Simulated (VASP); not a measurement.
# NaCl (P6_3/mmc) in VASP: a series of runs

One crystal, NaCl, is run at these levels: PBE; tasks: single point, relaxation of cell and atoms.

All numbers are computed with VASP 6.6.1; they aren't measurements. Logs are shortened: lines on timing, memory, paths and dates and some standing lists are left out, and cuts for length are marked.

## Step 1: The undisturbed crystal

Symmetry: P6_3/mmc, No. 194, hexagonal system. Conventional cell: a = 4.785 Å, b = 4.785 Å, c = 5.656 Å, α = 90.00°, β = 90.00°, γ = 120.00°. Na (site symmetry -6m2) has 5 Cl at 2.76 to 2.83 Å as nearest neighbours. Around Cl (site symmetry -6m2) lie 5 Na at 2.76 to 2.83 Å.

The cell was built by a generator and needn't be a form met in nature.

## Step 2: Single point, PBE (species swapped into the LiI type (P6_3mc, No. 186))

The input, INCAR:

```
PREC     = Accurate       # precision mode
ENCUT    = 520            # plane-wave cutoff, eV
EDIFF    = 1E-6           # SCF threshold, eV
ISMEAR   = 0              # smearing method
SIGMA    = 0.02           # smearing width, eV
LREAL    = F              # projectors in reciprocal space
LASPH    = T              # aspherical terms in the spheres
NELM     = 100            # most SCF steps
ALGO     = Normal         # electronic algorithm
ISIF     = 2              # what is computed and relaxed
LWAVE    = F              # write WAVECAR
LCHARG   = F              # write CHGCAR
GGA      = PE             # functional
NBANDS   = 22             # bands
```

The input, KPOINTS:

```
Automatic mesh
0
Gamma
  6 6 4
```

The input, POSCAR:

```
NaCl
1.0
    4.7850375441      0.0000000000      0.0000000000
   -2.3925187720      4.1439640712      0.0000000000
    0.0000000000      0.0000000000      5.6564990594
Na Cl
2 2
Direct
    0.3333333333      0.6666666667      0.9375150045
    0.6666666667      0.3333333333      0.4375150045
    0.3333333333      0.6666666667      0.4374849955
    0.6666666667      0.3333333333      0.9374849955
```

Potentials or basis: VASP PAW PBE potentials, release 64 (Na_pv, Cl).

Started as:

```sh
$ cat potpaw_PBE.64/Na_pv/POTCAR potpaw_PBE.64/Cl/POTCAR > POTCAR
$ mpirun -np 1 vasp_std > vasp.out
```

OUTCAR:

```text
PREC = Accurate
   ENCUT = 520
   EDIFF = 1E-6
   ISMEAR = 0
   LREAL = F
   LASPH = T
   NELM = 100
   ISIF = 2
   GGA = PE

 ion  position               nearest neighbor table
   1  0.333  0.667  0.938-
   2  0.667  0.333  0.438-
   3  0.333  0.667  0.437-
   4  0.667  0.333  0.937-

  LATTYP: Found a hexagonal cell.
 ALAT       =     4.7850375441
 C/A-ratio  =     1.1821221897

  Lattice vectors:

 A1 = (   4.7850375441,   0.0000000000,   0.0000000000)
 A2 = (  -2.3925187720,   4.1439640712,   0.0000000000)
 A3 = (   0.0000000000,   0.0000000000,   5.6564990594)

Analysis of symmetry for initial positions (statically):
=====================================================================
 Subroutine PRICEL returns:
 Original cell was already a primitive cell.

 Routine SETGRP: Setting up the symmetry group for a
 hexagonal supercell.

 Subroutine GETGRP returns: Found 12 space group operations
 (whereof  6 operations were pure point group operations)
 out of a pool of 24 trial point group operations.

The static configuration has the point symmetry C_3v.
 The point group associated with its full space group is C_6v.

Analysis of symmetry for dynamics (positions and initial velocities):
=====================================================================
 Subroutine PRICEL returns:
 Original cell was already a primitive cell.

 Routine SETGRP: Setting up the symmetry group for a
 hexagonal supercell.

 Subroutine GETGRP returns: Found 12 space group operations
 (whereof  6 operations were pure point group operations)
 out of a pool of 24 trial point group operations.

The dynamic configuration has the point symmetry C_3v.
 The point group associated with its full space group is C_6v.

 Subroutine INISYM returns: Found 12 space group operations
 (whereof  6 operations are pure point group operations),
 and found     1 'primitive' translations

----------------------------------------------------------------------------------------

                                     Primitive cell

  volume of cell :     112.1629

  direct lattice vectors                    reciprocal lattice vectors
     4.785037544  0.000000000  0.000000000     0.208984776  0.120657417  0.000000000
    -2.392518772  4.143964071  0.000000000     0.000000000  0.241314834  0.000000000
     0.000000000  0.000000000  5.656499059     0.000000000  0.000000000  0.176787796

  length of vectors
     4.785037544  4.785037544  5.656499059     0.241314834  0.241314834  0.176787796

  position of ions in fractional coordinates (direct lattice)
     0.333333333  0.666666667  0.937515004
     0.666666667  0.333333333  0.437515004
     0.333333333  0.666666667  0.437484996
     0.666666667  0.333333333  0.937484995

  ion indices of the primitive-cell ions
   primitive index   ion index
                 1           1
                 2           2
                 3           3
                 4           4

----------------------------------------------------------------------------------------

 KPOINTS: Automatic mesh

Automatic generation of k-mesh.
 Grid dimensions read from file:
 generate k-points for:    6    6    4

 Generating k-lattice:

  Cartesian coordinates                     Fractional coordinates (reciprocal lattice)
     0.034830796  0.020109569  0.000000000     0.166666667  0.000000000  0.000000000
     0.000000000  0.040219139  0.000000000     0.000000000  0.166666667  0.000000000
     0.000000000  0.000000000  0.044196949     0.000000000  0.000000000  0.250000000

  Length of vectors
     0.040219139  0.040219139  0.044196949

  Shift w.r.t. Gamma in fractional coordinates (k-lattice)
     0.000000000  0.000000000  0.000000000

 Subroutine IBZKPT returns following result:
 ===========================================

 Found     21 irreducible k-points:

 Following reciprocal coordinates:
            Coordinates               Weight
  0.000000  0.000000  0.000000      1.000000
  0.166667 -0.000000  0.000000      6.000000
  0.333333 -0.000000  0.000000      6.000000
  0.500000 -0.000000  0.000000      3.000000
  0.166667  0.166667  0.000000      6.000000
  0.333333  0.166667  0.000000     12.000000
[... 13 lines left out ...]
  0.333333  0.166667  0.500000     12.000000
  0.333333  0.333333  0.500000      2.000000
   k-points           NKPTS =     21   k-points in BZ     NKDIM =     21   number of bands    NBANDS=     22
   number of dos      NEDOS =    301   number of ions     NIONS =      4
   total plane-waves  NPLWV =  54432
   dimension x,y,z NGX =    36 NGY =   36 NGZ =   42
   dimension x,y,z NGXF=    72 NGYF=   72 NGZF=   84
   ions per type =               2   2
   NGX,Y,Z   is equivalent  to a cutoff of  12.51, 12.51, 12.34 a.u.
   NGXF,Y,Z  is equivalent  to a cutoff of  25.01, 25.01, 24.69 a.u.
 SYSTEM =  unknown system
   PREC   = accura    normal or accurate (medium, high low for compatibility)
   ISTART =      0    job   : 0-new  1-cont  2-samecut
   ICHARG =      2    charge: 1-file 2-atom 10-const
   ISPIN  =      1    spin polarized calculation?
   LNONCOLLINEAR =      F non collinear calculations
   LSORBIT =      F    spin-orbit coupling
   LASPH  =      T    aspherical Exc in radial PAW
   ENCUT  =  520.0 eV  38.22 Ry    6.18 a.u.   8.90  8.90 10.52*2*pi/ulx,y,z
   NELM   =    100;   NELMIN=  2; NELMDL= -5     # of ELM steps
   EDIFF  = 0.1E-05   stopping-criterion for ELM
   LREAL  =      F    real-space projection
   EDIFFG = 0.1E-04   stopping-criterion for IOM
   NSW    =      0    number of steps for IOM
   IBRION =     -1    ionic relax: 0-MD 1-quasi-New 2-CG
   NFREE  =      0    steps in history (QN), initial steepest desc. (CG)
   ISIF   =      2    stress and relaxation
   ISYM   =      2    0-nonsym 1-usesym 2-fastsym
   POTIM  = 0.5000    time-step for ionic-motion
   TEBEG  =    0.0;   TEEND  =   0.0 temperature during run
   PSTRESS=    0.0 pullay stress
   NELECT =      28.0000    total number of electrons
   NUPDOWN=      -1.0000    fix difference up-down
   EMIN   =  10.00;   EMAX   =-10.00  energy-range for DOS
   EFERMI =   0.00;   METHOD = LEGACY
   ISMEAR =     0;   SIGMA  =   0.02  broadening in eV -4-tet -1-fermi 0-gaus
   EFERMI_NEDOS =   21; number of points for ismear=-14 and -15
   IALGO  =     38    algorithm
   IMIX   =      4    mixing-type and parameters
     AMIX     =   0.40;   BMIX     =  1.00
     AMIX_MAG =   1.60;   BMIX_MAG =  1.00
  volume/ion in A,a.u.               =      28.04       189.23
  Fermi-wavevector in a.u.,A,eV,Ry     =   1.030808  1.947945 14.457079  1.062565
  Thomas-Fermi vector in A             =   2.164925
   LORBIT       =      0    0 simple, 1 ext, 2 COOP (PROOUT), +10 PAW based schemes
   GGA     = PE    functional components
   LHFCALC =     F    Hartree Fock is set to
   AEXX    =    0.0000 exact exchange contribution
   IVDW    =     0    specifies the selected vdW correction
   LEPSILON=     F    determine dielectric tensor
   LRPA    =     F    only Hartree local field effects (RPA)
 non-spin polarized calculation
 Gauss-broadening in eV      SIGMA  =   0.02
  energy-cutoff  :      520.00
  volume of cell :      112.16
 maximum number of plane-waves:      3054
 NGX is ok and might be reduce to    36
   NGX = 17   NGY = 17   NGZ = 21

 number of electron      28.0000006 magnetization

 Free energy of the ion-electron system (eV)
  ---------------------------------------------------
  ext. energy  EPLUGINS =         0.00000000
  ---------------------------------------------------
  free energy    TOTEN  =       -13.43150691 eV

  energy without entropy =      -13.43150691  energy(sigma->0) =      -13.43150691

 E-fermi :  -1.7608     XC(G=0):  -7.0557

 val. band max:       -1.8832017035   @ k =   0.0000   0.0000   0.0000
 cond. band min:       2.8551328901   @ k =   0.0000   0.0000   0.0000
 fundamental gap:      4.7383345936
 Fermi energy:        -1.7608368290

 k-point     1 :       0.0000    0.0000    0.0000
  band No.  band energies     occupation
      1     -22.8282      2.00000
      2     -22.8282      2.00000
      3     -22.8264      2.00000
      4     -22.8217      2.00000
      5     -22.8217      2.00000
      6     -22.8095      2.00000
[... 14 lines left out ...]
     21       8.9988      0.00000
     22       9.2000      0.00000

 k-point     2 :       0.1667   -0.0000    0.0000
  band No.  band energies     occupation
      1     -22.8293      2.00000
      2     -22.8287      2.00000
      3     -22.8253      2.00000
      4     -22.8233      2.00000
      5     -22.8216      2.00000
      6     -22.8104      2.00000
[... 14 lines left out ...]
     21       8.7283      0.00000
     22       9.0495      0.00000

 k-point     3 :       0.3333   -0.0000    0.0000
  band No.  band energies     occupation
      1     -22.8315      2.00000
      2     -22.8296      2.00000
      3     -22.8266      2.00000
      4     -22.8226      2.00000
      5     -22.8215      2.00000
      6     -22.8129      2.00000
[... 14 lines left out ...]
     21       9.1201      0.00000
     22       9.3646      0.00000

 k-point     4 :       0.5000   -0.0000    0.0000
  band No.  band energies     occupation
      1     -22.8325      2.00000
      2     -22.8300      2.00000
      3     -22.8283      2.00000
      4     -22.8215      2.00000
      5     -22.8205      2.00000
      6     -22.8149      2.00000
[... 14 lines left out ...]
     21       9.5462      0.00000
     22       9.9806      0.00000

 k-point     5 :       0.1667    0.1667    0.0000
  band No.  band energies     occupation
      1     -22.8306      2.00000
      2     -22.8297      2.00000
      3     -22.8257      2.00000
      4     -22.8234      2.00000
      5     -22.8216      2.00000
      6     -22.8122      2.00000
[... 14 lines left out ...]
     21       8.9303      0.00000
     22       9.0969      0.00000

 k-point     6 :       0.3333    0.1667    0.0000
  band No.  band energies     occupation
      1     -22.8318      2.00000
      2     -22.8305      2.00000
      3     -22.8284      2.00000
      4     -22.8217      2.00000
      5     -22.8205      2.00000
      6     -22.8149      2.00000
[... 14 lines left out ...]
     21       9.2917      0.00000
     22       9.6250      0.00000

 k-point     7 :       0.3333    0.3333    0.0000
  band No.  band energies     occupation
      1     -22.8314      2.00000
      2     -22.8303      2.00000
      3     -22.8303      2.00000
      4     -22.8219      2.00000
      5     -22.8177      2.00000
      6     -22.8177      2.00000
[... 249 lines left out ...]
      6     -22.8146      2.00000
[... 14 lines left out ...]
     21       8.6952      0.00000
     22       8.6952      0.00000

 k-point    18 :       0.5000   -0.0000    0.5000
  band No.  band energies     occupation
      1     -22.8362      2.00000
      2     -22.8362      2.00000
      3     -22.8257      2.00000
      4     -22.8257      2.00000
      5     -22.8138      2.00000
      6     -22.8138      2.00000
[... 14 lines left out ...]
     21       8.9083      0.00000
     22       8.9083      0.00000

 k-point    19 :       0.1667    0.1667    0.5000
  band No.  band energies     occupation
      1     -22.8328      2.00000
      2     -22.8328      2.00000
      3     -22.8256      2.00000
      4     -22.8256      2.00000
      5     -22.8151      2.00000
      6     -22.8151      2.00000
[... 14 lines left out ...]
     21       9.0502      0.00000
     22       9.0502      0.00000

 k-point    20 :       0.3333    0.1667    0.5000
  band No.  band energies     occupation
      1     -22.8359      2.00000
      2     -22.8359      2.00000
      3     -22.8261      2.00000
      4     -22.8261      2.00000
      5     -22.8137      2.00000
      6     -22.8137      2.00000
[... 14 lines left out ...]
     21       9.4156      0.00000
     22       9.4156      0.00000

 k-point    21 :       0.3333    0.3333    0.5000
  band No.  band energies     occupation
      1     -22.8366      2.00000
      2     -22.8366      2.00000
      3     -22.8266      2.00000
      4     -22.8266      2.00000
      5     -22.8132      2.00000
      6     -22.8132      2.00000
[... 14 lines left out ...]
     21      10.0631      0.00000
     22      10.0632      0.00000

------------------------ aborting loop because EDIFF is reached ----------------------------------------

  FORCE on cell =-STRESS in cart. coord.  units (eV):
  Direction    XX          YY          ZZ          XY          YZ          ZX
  --------------------------------------------------------------------------------------
  -------------------------------------------------------------------------------------
  Total       -0.0411541     -0.0411541     -0.0301336     -0.0000000     -0.0000000      0.0000000
  in kB       -0.5878611     -0.5878611     -0.4304406     -0.0000000     -0.0000000      0.0000000
  external PRESSURE =      -0.5353876 kB  Pullay stress =       0.0000000 kB

 VOLUME and BASIS-vectors are now :
 -----------------------------------------------------------------------------
  energy-cutoff  :      520.00
  volume of cell :      112.16
      direct lattice vectors                 reciprocal lattice vectors
     4.785037544  0.000000000  0.000000000     0.208984776  0.120657417  0.000000000
    -2.392518772  4.143964071  0.000000000     0.000000000  0.241314834  0.000000000
     0.000000000  0.000000000  5.656499059     0.000000000  0.000000000  0.176787796

 POSITION                                       TOTAL-FORCE (eV/Angst)
 -----------------------------------------------------------------------------------
     -0.00000      2.76264      5.30305         0.000000      0.000000     -0.000481
      2.39252      1.38132      2.47480        -0.000000     -0.000000     -0.000481
     -0.00000      2.76264      2.47463        -0.000000     -0.000000      0.000481
      2.39252      1.38132      5.30288        -0.000000     -0.000000      0.000481
 -----------------------------------------------------------------------------------
    total drift:                               -0.000000      0.000000     -0.000516

  FREE ENERGIE OF THE ION-ELECTRON SYSTEM (eV)
  ---------------------------------------------------
  free  energy   TOTEN  =       -13.4315069057 eV

  energy  without entropy=      -13.4315069057  energy(sigma->0) =      -13.43150691
```

Run time: 18 s. Hardware: 1 thread of Intel Xeon 6975P-C (Granite Rapids), shared host; peak memory 0.22 GiB.

What came out:

```yaml
Free_energy: -13.4315 eV
Pressure: -0.1 GPa
Band_gap_on_the_k_mesh: 4.74 eV, direct
```

[end of part 1 of 2]
